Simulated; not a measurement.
## LiGeH₃: competing structures

The calculation used an electronic-structure code, DFT PBE, scalar-relativistic, plane waves, PAW. All cells share a 420 eV cutoff and Γ-centred k meshes spaced at most about 0.3 Å⁻¹ (about 0.25 or finer for metals, 2π included). No spin polarisation.

Formation energies are uncorrected and refer to the elements' standard structures at the same level (H₂ as a molecule).

These are static total energies at zero pressure. The comparison covers the computed candidates alone. No dispersion correction is applied, so the spacing and binding between layers, chains or molecules are poorly described (P4mm), and this can change margins and order among such cells. With hydrogen, zero-point motion can shift formation energies by some tens of meV/atom.

Invented guesses were relaxed alike, and ends that match in structure were merged. ΔE counts from the first row. Coordination counts H atoms around Ge and Li (those within 1.25 times the shortest such distance or 1.15 times the sum of covalent radii; a plus sign parts nearer from farther groups; the shortest distance is added where it is long for a bond). The ends were matched against large subsets of the Crystallography Open Database and the Materials Project, so a missing match doesn't prove that a structure is unreported.

```
#                              reached from               type and space group  atoms  Å³/atom             coordination  ΔE (meV/atom)  gap on mesh (eV)  in databases
1                       NdSiPt3 type (P4mm)                      P4mm (No. 99)      5     16.7             Li 4, Ge 1+4              0              0.00      no match
2           perovskite family, tilts a0a0c+                   P4/mbm (No. 127)     10     10.6           Li 4+4, Ge 2+4             55              0.00      no match
3                       ErRh3C type (Pm-3m)  cubic perovskite, Pm-3m (No. 221)      5     11.3   Li 12 from 2.7 Å, Ge 6             87              0.00      no match
4  perovskite family, AX3 layers stacked AB                 P6_3/mmc (No. 194)     10      9.7               Li 6, Ge 6            109              0.00      no match
5                       Fe3RhN type (Pm-3m)  cubic perovskite, Pm-3m (No. 221)      5      8.5   Li 6, Ge 12 from 2.5 Å            247              0.00      no match
6                               random cell                   P4/mmm (No. 123)      5     13.9  Li 2, Ge 8+8 from 3.1 Å            364              0.00      no match
```

The lowest: Space group P4mm (No. 99), tetragonal, a = 3.955 Å, c = 5.341 Å. Around Li lie 4 H at 2.06 Å; Ge has 1 H at 1.62 Å and 4 H at 1.99 Å; H on a site of symmetry 2mm is surrounded by 2 Ge at 1.99 Å and 2 Li at 2.06 Å; around H on a site of symmetry 4mm lies 1 Ge at 1.62 Å. Its energy over the elements is +0.15 eV/atom. A positive value: parting into the elements would lower its energy. An observed structure of this formula, if there is one, may be missing.

```
CELL_PARAMETERS angstrom
3.95483 0.00000 0.00000
0.00000 3.95483 0.00000
0.00000 0.00000 5.34115
ATOMIC_POSITIONS crystal
Li 0.50000 0.50000 0.36024
Ge 0.00000 0.00000 0.21970
H 0.50000 0.00000 0.25231
H 0.00000 0.50000 0.25231
H 0.00000 0.00000 0.52365
```

The second: Space group P4/mbm (No. 127), tetragonal, a = 5.380 Å, c = 3.659 Å. Around Li lie 4 H at 2.24 Å and 4 H at 2.69 Å; Ge has 2 H at 1.83 Å and 4 H at 2.00 Å; around H on a site of symmetry m2m lie 2 Ge at 2.00 Å and 2 Li at 2.24 Å; around H on a site of symmetry 4/m lie 2 Ge at 1.83 Å. Counting H atoms around Ge and Li, the first has Li 4, Ge 1+4 and the second has Li 4+4, Ge 2+4. Cells relaxed within their symmetry can be saddle points. Some structure types and database cells were kept out of the candidates from the start, so a known form may be missing.
